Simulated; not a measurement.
Runs of the program on CrTe2. Symmetry: P-3m1, No. 164, trigonal system. The conventional cell has a = 3.878 Å, b = 3.878 Å, c = 6.255 Å, α = 90.00°, β = 90.00°, γ = 120.00°. Cr (site symmetry -3m) is surrounded by 6 Te at 2.74 Å. Te (site symmetry 3m) is surrounded by 3 Cr at 2.74 Å. The cell was built by a generator and isn't the measured one.

```tsv
level	spin	U	fixed moment (μB)	cutoff (eV)	hubbard projectors	double counting	gap on the mesh (eV)	pressure (GPa)	moment (μB)	largest force (eV/Å)
r2SCAN	collinear, random start	-	-	500	-	-	none	-1.5	2.59	0.28
r2SCAN+U	collinear, ferromagnetic start	Cr d U = 6 eV	1	500	ortho-atomic (the default)	fll (the default)	-	3.5	1.00	0.34
r2SCAN+U	collinear, random start	Cr d U = 6 eV	-	500	ortho-atomic (the default)	fll (the default)	none	4.8	2.80	(b)
LDA+U	collinear, ferromagnetic start	Cr d U = 4 eV	3	420	ortho-atomic (the default)	fll (the default)	-	-2.8	3.00	(a)
r2SCAN	collinear, program default start	-	-	500	-	-	none	-1.5	2.59	0.28
```

Alike in all rows: task single point; potentials or basis built-in PAW; cell as given; k mesh 6 × 6 × 3; smearing gaussian 0.05 eV.

Task: Estimate the missing entries.

Result: (a) 0.21; (b) 0.51.

Caveats: the magnetic or orbital state may not be the lowest; a cell with one magnetic atom can't hold antiferromagnetic order, which such compounds often take; the PAW data sets come from PBE, with cores solved anew for the run's functional, which leaves a small shift of forces and pressure; the U is typed as a test and isn't derived for this compound (some runs); the total moment is fixed, so each spin has its own Fermi level (some runs); the thresholds are loose for stress (some runs).

A k mesh can miss the band edges, and the runs leave out spin-orbit coupling on Te.

A gap of «none» marks a metal or a gap under the smearing width.

Wall-clock times with 3 atoms in the input: r2SCAN single point (2 runs), 8 to 12 s each; LDA+U single point, 49 s; r2SCAN+U single point (2 runs), 14 s to 7 min each. They ran on 2 threads of Arm Neoverse V2. Launch command: `dft run input.yaml --threads 2 --pin off --max-ram 5632MiB --backend cpu --events-out ev --progress --plain --runs-dir out`. The times give a sense of scale, and aren't a controlled comparison. The hosts were shared, and the program was a development build.
